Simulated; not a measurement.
**Structure optimisation: beryllium, simple cubic**

Level of theory: DFT, PBEsol, plane waves (420 eV) with PAW, scalar-relativistic. (PAW data from PBE, frozen cores regenerated.)

k-point mesh 15×15×15, Fermi-Dirac smearing 0.1 eV, no spin polarisation. Cell and atoms relax.

Starting structure:

```yaml
crystal:
  lattice:
    - [2.061559075, 0.0, 0.0]
    - [0.0, 2.061559075, 0.0]
    - [0.0, 0.0, 2.061559075]
  atoms:
    - { symbol: Be, position: [0.0, 0.0, 0.0] }
hamiltonian:
  xc: pbesol
  pseudopotentials:
    kind: paw
    paw:
      Be: "pseudopotentials/Be.paw"
basis:
  ecutwfc: 420
  fft_grid_basis: typed
kpoints:
  mp_grid: { grid: [15, 15, 15], shift: [0, 0, 0] }
magnetization:
  spin_polarized: false
scf:
  occupations: { method: fermi_dirac, width: 0.1 }
relax:
  max_steps: 60
  f_tol: 0.01
  cell: {}
```

**Question.** What cell does the relaxation end in?

**Answer.** Pm-3m with a = 2.165 Å; 10.15 Å³ per atom against 8.76 at the start (15.9 %).

**Question.** How much energy does the relaxation gain?

**Answer.** 56.3 meV per atom.

Time and hardware: the PBEsol relaxation behind this took 0.89 s (wall time) on 2 threads of Intel Xeon 6975P-C (Granite Rapids). Command: `dft run input.yaml --threads 2 --pin off --max-ram 5120MiB --backend cpu --events-out ev --progress --plain --runs-dir out`. The host was shared with other jobs. The program was a development build.
